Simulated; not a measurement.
**RaTe (CrB-type structure)**

Computed with an electronic-structure code (plane waves, PAW, 600 eV cutoff): PBE, scalar-relativistic, no spin polarisation, Γ-centred 6×6×4 mesh, 0.05 eV Gaussian smearing. The datasets are the program's generated set soft_2.

```xyz
4
Lattice="2.3320 -6.8158 0.0000 2.3320 6.8158 0.0000 0.0000 0.0000 5.5945" Properties=species:S:1:pos:R:3 pbc="T T T"
Ra    2.3320   -5.1822    1.3986
Ra    2.3320    5.1822    4.1959
Te    2.3320   -1.6145    1.3986
Te    2.3320    1.6145    4.1959
```

This is a trial structure: the heavier alkaline earths' oxides and chalcogenides take the rock-salt structure.

The geometry was relaxed with PBE and stays fixed; the gap of the first row includes a band path, the others are on their meshes. A negative pressure means that the level wants a smaller cell.

```
                       level  k-mesh  gap (eV)  P (GPa)  rough cost (core-min)
                         PBE   6×6×4      1.68      0.0                      –
                      PBEsol   6×6×4      1.60     -1.6                    0.4
PBE with spin–orbit coupling   6×6×4      1.50     -0.1                      3
```

Question: Give the gap and the pressure for LDA (6×6×4).

Answer: Gap 1.56 eV, pressure -2.5 GPa; cost roughly 23 core-seconds.

Question: And under r²SCAN (6×6×4): gap, pressure?

Answer: Gap 2.05 eV, pressure 0.0 GPa; cost roughly 40 core-seconds.

**Reading the ladder.**

The pressures rise from LDA over PBEsol to PBE. The gradient terms favour an uneven density and so weaken the binding; PBEsol's are smaller than PBE's, and LDA has none.

Spin–orbit coupling narrows the gap on the mesh by 0.18 eV: it mixes and splits the levels near the band edges, and the outer parts move into the gap.

Semilocal functionals underestimate band gaps, commonly by a third or more.

Pressures are a third of the stress tensor's trace; costs are rough, on shared cores (Intel(R) Xeon(R) 6975P-C (Granite Rapids)).
